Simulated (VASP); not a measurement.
The system is ZnCdSe2.

```
Zn Cd Se
1.0
     2.07000    1.19512    6.76667
    -2.07000    1.19512    6.76667
     0.00000   -2.39023    6.76667
Zn Cd Se
1 1 2
Direct
  0.00000 0.00000 0.00000
  0.50000 0.50000 0.50000
  0.87500 0.87500 0.87500
  0.37500 0.37500 0.37500
```

The cell was built by a generator and needn't be a form met in nature.

* Program: VASP 6.6.1
* Task: relaxation of cell and atoms
* Functional: PBE
* Potentials or basis: VASP PAW PBE potentials, release 64 (Zn, Cd, Se)
* Cutoff: 520 eV
* k mesh: 4 × 4 × 4
* Occupations: gaussian, width 0.15 eV
* Spin: no spin polarisation

At the start: pressure 4.6 GPa; volume 25.11 Å³/atom.

How do energy, volume and symmetry change on relaxing?

Over 12 steps the energy falls by 56.8 meV/atom and the volume is 26.70 Å³/atom (+6.3 %); space group R3m (No. 160, to 0.05 Å).

Step by step:
| step | energy change (eV) | largest force (eV/Å) | pressure (GPa) | volume (Å³) |
| --- | --- | --- | --- | --- |
| 1 | 0.0000 | 1.2847 | 4.57 | 100.44 |
| 2 | -0.1793 | 0.4702 | -1.29 | 111.22 |
| 3 | -0.1831 | 0.5549 | -0.85 | 109.92 |
| 4 | -0.2123 | 0.3043 | -0.36 | 108.56 |
| 5 | -0.2212 | 0.1348 | -0.21 | 107.72 |
| 6 | -0.2153 | 0.3041 | 0.76 | 106.06 |
| 7 | -0.2229 | 0.1594 | -0.17 | 107.21 |
| 8 | -0.2229 | 0.1777 | 0.03 | 107.07 |
| 9 | -0.2229 | 0.1627 | 0.08 | 107.13 |
| 10 | -0.2258 | 0.0844 | -0.20 | 107.16 |
| 11 | -0.2263 | 0.0949 | -0.12 | 107.18 |
| 12 | -0.2270 | 0.0295 | 0.44 | 106.78 |

Final structure:
```cif
data_structure
_symmetry_space_group_name_H-M 'P 1'
_symmetry_Int_Tables_number 1
_cell_length_a 7.3273
_cell_length_b 7.3273
_cell_length_c 7.3273
_cell_angle_alpha 33.507
_cell_angle_beta 33.507
_cell_angle_gamma 33.507
_cell_volume 106.78
loop_
_atom_site_label
_atom_site_type_symbol
_atom_site_fract_x
_atom_site_fract_y
_atom_site_fract_z
_atom_site_occupancy
Zn1 Zn 0.00046 0.00046 0.00046 1
Cd1 Cd 0.49882 0.49882 0.49882 1
Se1 Se 0.88118 0.88118 0.88118 1
Se2 Se 0.36954 0.36954 0.36954 1
```

Caveat: the k mesh is coarse (spacing up to 0.44 Å⁻¹), so the values aren't converged.

The PBE cell relaxation behind this (4 atoms in its input) needed 4.4 min of wall time on one MPI rank of Intel Xeon Platinum 8488C (Sapphire Rapids). The command was `mpirun -np 1 vasp_std > vasp.out`. The host was shared with other jobs, which can slow a run.
